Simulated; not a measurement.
## Ti started on a Zn site and a Ga vacancy, 5.42 Å apart on the ideal sites in spinel ZnGa2O4, 55 atoms, charge −1 (first site at 0.875, 0.375, 0.375 in fractions of the cell)

All numbers come from an electronic-structure code (PAW, plane waves, no spin–orbit coupling) at the single k point (¼, ¼, ¼) without its symmetry partners. The atoms were relaxed with PBEsol in a fixed cell; other functionals are single points on those atoms unless said otherwise. The valence top and gap of the host come from its small cell on a dense mesh, with the band extrema sought between the mesh points, lined up by the mean potential, PBEsol gap 2.50 eV, HSE06 gap 4.36 eV. The charge correction uses an assumed dielectric constant of 10.4.

Cell: a = 8.340 Å, b = 8.340 Å, c = 8.340 Å, α = 90.00°, β = 90.00°, γ = 90.00°.

Nearest atoms after relaxation, from the placed atom (for vacancies from the middle of the vacant sites): O at 1.79 Å, O at 1.84 Å, O at 1.84 Å, O at 1.84 Å, O at 3.43 Å, O at 3.43 Å, O at 3.43 Å, O at 3.44 Å.

Chemical potentials μ are those of reference phases of the elements at zero temperature by the same functional (the usual solids, diamond for C, grey Sn, and the molecules H2, N2, O2, F2, Cl2, Br2 and S8).

```tsv
functional	E(defect) − E(host) − Σ nμ + q·E_VBM (eV)	monopole (eV)	alignment (eV)	formation energy at E_F = VBM (eV)	moment (μB)	wall time, shared host
PBEsol	2.60	0.24	0.00	2.84	0 (no spin)	12 s on NVIDIA H100 (relaxation)
```

(1) Estimate the formation energy and moment that HSE06 gives on these atoms.

(2) How does the monopole term follow by hand for this cubic cell?

HSE06 one-electron levels near the gap (the ten most localised at most), from the host's valence top, not corrected for the charge's images:

```
level (eV)  spin  filling  atoms sharing it  element of the atom with most weight
     -0.28  both     2.00              15.7                                     O
     -0.28  both     2.00              15.7                                     O
     -0.24  both     2.00              21.5                                spread
     -0.17  both     2.00              10.1                                     O
      0.05  both     2.00               5.3                                     O
      0.05  both     2.00               5.3                                     O
      0.22  both     2.00               4.8                                     O
      0.22  both     2.00               4.8                                     O
```

All elements are taken at their own reference at once; growth conditions shift these energies, within the limits that competing phases set.

The runs had no spin; a d shell or close levels can favour a state with a moment.

One k point and a cell of this size can leave errors of several tenths of an eV in such numbers.

Answers

(1) 3.91 eV at E_F = VBM (3.67 eV before the monopole term 0.24 eV and the alignment 0.00 eV), moment 0 (no spin).

(2) q²·α·e²/(4πε₀)/(2εL) with the Madelung constant α = 2.837 and e²/4πε₀ = 14.40 eV·Å: 1 × 2.837 × 14.40 / (2 × 10.4 × 8.340) = 0.24 eV.
